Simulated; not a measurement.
Method: DFT PBE, scalar-relativistic, plane waves, PAW. Settings: cutoff 420 eV, Γ-centred meshes spaced at most about 0.3 Å⁻¹ (2π included), Gaussian smearing. No spin polarisation.

All energies are static (0 K, no zero-point motion).

Compare these two cells of Hf₃ZrSe₈, each relaxed at this level.

A.

```
Zr Hf Se
1.0
     7.55867    0.00000    0.00000
    -3.77934    6.54600    0.00000
     0.00000    0.00000    7.00001
Zr Hf Se
1 3 8
Direct
  0.00000 0.00000 0.00000
  0.50000 0.50000 0.00000
  0.50000 0.00000 0.00000
  0.00000 0.50000 0.00000
  0.66453 0.83227 0.22549
  0.66667 0.33333 0.22491
  0.16773 0.83227 0.22549
  0.16773 0.33547 0.22549
  0.83227 0.66453 0.77451
  0.83227 0.16773 0.77451
  0.33333 0.66667 0.77509
  0.33547 0.16773 0.77451
```

B.

```
Zr Hf Se
1.0
     3.77930    0.00000    0.00000
    -1.88965    3.27297    0.00000
     0.00000    0.00000   28.01646
Zr Hf Se
1 3 8
Direct
  0.00000 0.00000 0.50000
  0.00000 0.00000 0.00000
  0.00000 0.00000 0.25076
  0.00000 0.00000 0.74924
  0.33333 0.66667 0.05615
  0.33333 0.66667 0.30691
  0.33333 0.66667 0.55683
  0.33333 0.66667 0.80539
  0.66667 0.33333 0.19461
  0.66667 0.33333 0.44317
  0.66667 0.33333 0.69309
  0.66667 0.33333 0.94385
```

Problem. Which placement of the atoms is lower in energy, and by how much?

Solution. They are level within the accuracy (under 1 meV/atom apart). The two share one framework of sites and differ in which element sits where. A has Zr and Hf ordered on cadmium iodide sites, space group P-3m1 (No. 164), 28.9 Å³/atom and a gap of 0.49 eV on its mesh; B has Zr and Hf ordered on cadmium iodide sites, space group P-3m1 (No. 164), 28.9 Å³/atom and a gap of 0.43 eV. Counting Se atoms around Hf and Zr (those within 1.25 times the shortest such distance or 1.15 times the sum of covalent radii, 1.27 where that leaves under three), A and B both have Hf 6, Zr 6. Both come from invented guesses.

No dispersion correction is applied, so the spacing and binding between layers, chains or molecules are poorly described (P-3m1 at 28.9 Å³/atom), and this can change margins and order among such cells. Spin–orbit coupling, which can matter for Hf, is left out. Kohn–Sham gaps at this level usually fall short of measured ones. Cells relaxed within their symmetry can be saddle points.
